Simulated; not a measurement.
**What a trial cell of TiNbP relaxes into**

Level of theory: DFT PBE, scalar-relativistic, plane waves, PAW.

The start puts TiNbP on the sites of a reported KZnP cell (P6_3/mmc, No. 194), with Ti in place of K, Nb in place of Zn, at a guessed volume.

Input of the last, converged step (default PAW datasets):

```yaml
crystal:
  lattice:
    - [4.4849436765, 0.0, 0.0]
    - [-2.2424718382, 3.8840751584, 0.0]
    - [0.0, 0.0, 5.2286733672]
  atoms:
    - { symbol: Ti, position: [0.0, 0.0, 0.0] }
    - { symbol: Ti, position: [0.0, 0.0, 0.5] }
    - { symbol: Nb, position: [0.3333333333, 0.6666666667, 0.75] }
    - { symbol: Nb, position: [0.6666666667, 0.3333333333, 0.25] }
    - { symbol: P, position: [0.3333333333, 0.6666666667, 0.25] }
    - { symbol: P, position: [0.6666666667, 0.3333333333, 0.75] }
basis:
  ecutwfc: 420
kpoints:
  mp_grid: { grid: [12, 12, 8] }
hamiltonian:
  xc: pbe
scf:
  occupations: { method: gaussian, width: 0.1 }
output:
  forces: true
  stress: true
  eigenvalues: true
relax:
  adjacent_minimum: "off"
  f_tol: 0.01
  max_steps: 80
  cell: { stress_tol: 0.05 }
```

Launched as:

```bash
dft run input.yaml --threads 1 --pin off --max-ram 2560MiB --backend cpu --events-out ev --progress --plain --runs-dir out
```

Time: 81 s on 1 thread of Arm Neoverse V2, with other jobs on the host, peak memory 0.53 GiB.

The program printed at the end:

```
SCF converged after 9 iterations
Free energy (F): -15618.511741 eV
Harris-Foulkes:  -15618.511741 eV  (|F-HF|=1.82e-12)
Internal energy: -15618.475688 eV  (E = F + TS)
E sigma→0 (E₀):  -15618.493715 eV
Entropy (-TS):   -0.036053 eV (-6.009 meV/atom)
Fermi energy:    16.382909 eV
--- Per-component energies (eV) ---
  E_band       = -345.288110
  E_kinetic    = 1490.356094
  E_local      = -3197.610674  (includes V_loc(G=0)·N_el)
  E_nonlocal   = 324.987945
  E_hartree    = 1206.078084
  E_xc         = -675.141222
  E_vxc        = -799.849291  (∫ρ·V_xc dr)
  E_paw        = -9382.946960  (= ΣΔE_a)
  E_vpaw       = -575.328622  (= ΣTr[D̂ρ^β])
  E_aug_tail   = 0.000271  (compensation charges beyond the density's cutoff)
  E_ewald      = -5384.199225
  E_smearing   = -0.036053  (= −TS)
  E_closure    = 0.000000  (closes the sum)
  Σ components = -15618.511741   (vs F -15618.511741, Δ=0.00e0)
--- Forces (eV/Å), atoms counted from 1 ---
  atom   1  Ti     0.00000000     0.00000000     0.00000000
  atom   2  Ti     0.00000000     0.00000000     0.00000000
  atom   3  Nb     0.00000000     0.00000000     0.00000000
  atom   4  Nb     0.00000000     0.00000000     0.00000000
  atom   5  P      0.00000000     0.00000000     0.00000000
  atom   6  P      0.00000000     0.00000000     0.00000000
  max |Σ_I F_I| component: 2.08e-17 eV/Å
--- Stress (GPa, compression-positive) ---
       -0.009102       0.000000       0.000000
        0.000000      -0.009102       0.000000
        0.000000       0.000000      -0.026355
  P = ⅓ Tr σ = -0.0149 GPa (-0.149 kbar)
--- Relaxed structure (3 steps of the walk, 3 accepted, 1 SCFs on fresh bases) ---
  F+E_penalty+E_count = -15618.51174114 eV   max|allowed force component| = 5.196e-16 eV/Å   (the final SCF, on the basis selected at the relaxed cell)
  cell:  # Å, volume = 91.0151 Å³
    - [4.481068, 0.000000, 0.000000]
    - [-2.240534, 3.880719, 0.000000]
    - [0.000000, 0.000000, 5.233833]
  atoms:
    - { symbol: Ti, position: [0.000000, 0.000000, 0.000000] }
    - { symbol: Ti, position: [0.000000, 0.000000, 0.5] }
    - { symbol: Nb, position: [0.333333, 0.666667, 0.75] }
    - { symbol: Nb, position: [0.666667, 0.333333, 0.25] }
    - { symbol: P, position: [0.333333, 0.666667, 0.25] }
    - { symbol: P, position: [0.666667, 0.333333, 0.75] }
```

Absolute energies hang on the potentials; compare differences alone.

The result has space group P6_3/mmc (No. 194). Ti has 2 Ti at 2.62 Å, 6 Nb at 2.90 Å and 6 P at 2.90 Å; Nb is coordinated by 5 P at 2.59–2.62 Å and 6 Ti at 2.90 Å; P has 5 Nb at 2.59–2.62 Å and 6 Ti at 2.90 Å.

Against the elements it lies at -0.54 eV/atom. The zero of energy is the elements' standard structures at the same level; no fitted shifts are applied.

For metals, differences of a few meV/atom aren't resolved.

A structure relaxed within its symmetry needn't be a true minimum.